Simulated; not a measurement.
Recipe of this trial structure of Sb2Se5: species swapped into a database cell of V2O5 (C2/m, No. 12), with Sb on the V sites and Se on the O sites. Its size is a rough estimate.

```
Sb Se
1.0
     8.53348   -2.09656    0.00000
     8.53348    2.09656    0.00000
    -0.97195    0.00000    6.70340
Sb Se
2 5
Direct
  0.13780 0.13780 0.89670
  0.86220 0.86220 0.10330
  0.00000 0.00000 0.00000
  0.60940 0.60940 0.63300
  0.39060 0.39060 0.36700
  0.30260 0.30260 0.84600
  0.69740 0.69740 0.15400
```

The calculation used DFT PBE, scalar-relativistic, plane waves, PAW. Cutoff 420 eV, Gaussian smearing, Γ-centred meshes. Cell and atoms relax first on a coarse mesh, the cell is then made exact in the group found at 0.06 to 0.08 Å, and last on a converged mesh; the steps can't lower the symmetry of their start. No spin polarisation.

A guess keeps its type if space group and coordination stay and the shape of the cell changes little (axis ratios within about 15 %, angles within 6°); the volume may change.

Question: Will the relaxed cell still be of the starting type?

Answer: It doesn't keep its type. The symmetry stays C2/m (No. 12). The volume per atom shrinks by 20.9 %, from 34.3 to 27.1 Å³. The shortest distance goes from 2.55 Å (Sb–Se) to 2.36 Å (Se–Se). Counting neighbours within 15 % of an atom's shortest distance, the start has Sb 6, Se 2/3 and the end Sb 6, Se 1/3/6. In detail, at the end Sb is surrounded by 6 Se at 2.79–3.02 Å; around Se on a site of symmetry 2/m lie 2 Sb at 2.89 Å and 4 Se at 3.18 Å; around Se on a site of symmetry m lie 1 Se at 2.36 Å, 2 Sb at 3.02 Å and 2 Se at 3.18 Å; 1 more site not described.

```yaml
crystal:
  lattice:
    - [7.91805, -2.05876, 0.00000]
    - [7.91805, 2.05876, 0.00000]
    - [-1.43290, 0.00000, 5.81963]
  atoms:
    - { symbol: Sb, position: [0.13999, 0.13999, 0.40976] }
    - { symbol: Sb, position: [0.86001, 0.86001, 0.59024] }
    - { symbol: Se, position: [0.00000, 0.00000, 0.00000] }
    - { symbol: Se, position: [0.55926, 0.55926, 0.66265] }
    - { symbol: Se, position: [0.44074, 0.44074, 0.33735] }
    - { symbol: Se, position: [0.28235, 0.28235, 0.78950] }
    - { symbol: Se, position: [0.71765, 0.71765, 0.21050] }
```

The last run used an 8×8×6 mesh (in the run's order of axes) for its 7-atom cell and Gaussian smearing of 0.10 eV. Spin–orbit coupling, which can matter for Sb, is left out. Symmetry constrained the relaxation, so the result can be a saddle point. Another cell of the same search, in C2/m, lies 79 meV/atom lower, so this cell isn't the stable form at this level.

In counts of neighbours, a slash parts the counts of unlike sites.

Time and hardware: 3 of the runs behind this (PBE cell relaxation; inputs of 7 atoms) needed 73 s to 11 min of wall time each, on one thread of Intel Xeon 6975P-C (Granite Rapids). Launch command: `dft run input.yaml --threads 1 --pin off --max-ram 2560MiB --backend cpu --events-out ev --progress --plain --runs-dir out`. The hosts were shared, so the times are rough. The program was a development build.
